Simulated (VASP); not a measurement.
A run of VASP 6.6.1:

INCAR

```
SYSTEM = MgI2
PREC = Accurate ; ENCUT = 520
EDIFF = 1E-7 ; ISMEAR = 0
SIGMA = 0.1 ; LREAL = .False.
LASPH = .True. ; NELM = 100
ALGO = Normal ; ISIF = 2
LWAVE = .False. ; LCHARG = .True.
LDIPOL = .True. ; IDIPOL = 3
DIPOL = 0.5 0.5 0.500 ; GGA = PE
IVDW = 12 ; LELF = .True.
LVHAR = .True. ; LVACPOTAV = .True.
NBANDS = 15
```

Contents of KPOINTS:

```
Automatic mesh
0
Gamma
  6 6 1
  0 0 0
```

Contents of POSCAR:

```
MgI2
1.0
    4.0390248885      0.0000000000      0.0000000000
   -2.0195124442      3.4978981599      0.0000000000
    0.0000000000      0.0000000000     32.0000000000
Mg I
1 2
Direct
    0.0000000000      0.0000000000      0.5000000000
    0.3333333333      0.6666666667      0.5576169617
    0.3333333333      0.6666666667      0.4423830383
```

Potentials or basis: VASP PAW PBE potentials, release 64 (Mg, I).

Run with:

```sh
$ cat potpaw_PBE.64/Mg/POTCAR potpaw_PBE.64/I/POTCAR > POTCAR
$ mpirun -np 1 vasp_std > vasp.out
```

Hardware: 1 thread of Intel(R) Xeon(R) Platinum 8488C (Sapphire Rapids), on a shared host.

**Question.** Estimate the wall time of this run.

**Answer.** Run time: 99 s on 1 thread of Intel(R) Xeon(R) Platinum 8488C (Sapphire Rapids), on a shared host, peak memory 0.49 GiB. Counts: scf iterations 23, k points 7.
